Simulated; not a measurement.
# YHg (CsCl type): a single-point run

Wanted: a converged single-point run for YHg (CsCl type), and a check of what comes out. The structure is shown as the input types it.

Computed with an electronic-structure code (DFT PBE, scalar-relativistic, plane waves, PAW, unless a step's input says otherwise).

## Step 1: The structure to begin with

It takes space group Pm-3m (No. 221, cubic). The conventional cell has a = 3.728 Å, b = 3.728 Å, c = 3.728 Å, α = 90.00°, β = 90.00°, γ = 90.00°. Y (site symmetry m-3m) has 8 Hg at 3.23 Å as nearest neighbours. Around Hg (site symmetry m-3m) lie 8 Y at 3.23 Å.

Structure file:

```cif
data_structure
_symmetry_space_group_name_H-M 'Pm-3m'
_symmetry_Int_Tables_number 221
_cell_length_a 3.7283
_cell_length_b 3.7283
_cell_length_c 3.7283
_cell_angle_alpha 90.000
_cell_angle_beta 90.000
_cell_angle_gamma 90.000
_cell_volume 51.82
loop_
_atom_site_label
_atom_site_type_symbol
_atom_site_symmetry_multiplicity
_atom_site_Wyckoff_symbol
_atom_site_fract_x
_atom_site_fract_y
_atom_site_fract_z
_atom_site_occupancy
Y1 Y 1 a 0.00000 0.00000 0.00000 1
Hg1 Hg 1 b 0.50000 0.50000 0.50000 1
```

## Step 2: Running it

Input file input.yaml:

```yaml
crystal:
  lattice:
    - [3.7282588104, 0.0, 0.0]
    - [0.0, 3.7282588104, 0.0]
    - [0.0, 0.0, 3.7282588104]
  atoms:
    - { symbol: "Y", position: [0.0, 0.0, 0.0] }
    - { symbol: Hg, position: [0.5, 0.5, 0.5] }
basis:
  ecutwfc: 420
  ecutrho_ratio: 4
kpoints:
  mp_grid: { grid: [10, 10, 10] }
hamiltonian:
  xc: pbe
scf:
  occupations: { method: gaussian, width: 0.05 }
  max_iter: 50
output:
  forces: true
  stress: true
magnetization:
  spin_polarized: true
  initial_magnetization: 40
```

Started as:

```
dft run input.yaml --threads 2 --pin off --max-ram 2662MiB --backend cpu --events-out ev --progress --plain --runs-dir out
```

What happens when this is run?

This run ends as converged, with warnings (given moment on shells, seeded moment not kept). Its log warns: «where an SCF of this run starts from atoms to list the orders of its open shells, Y (site 0, from 0) starts with 1.00 μB on its 4d shell ...»

In the input, magnetization.spin_polarized is true; magnetization.initial_magnetization is 40. The risk: unrealistic starting moment. The run ends with a total moment of 0.00 μB. It still converged here, which does not make the setting sound.

Run again and compare: delete magnetization.spin_polarized and magnetization.initial_magnetization (the default then holds).

Run times: of two timed runs behind this (inputs of 2 atoms), the shorter took 1.5 s of wall time and the longer 9.8 s, on 2 threads of Arm Neoverse V1. For example: PBE single point, 1.5 s. The hosts were shared, and the program was a development build.
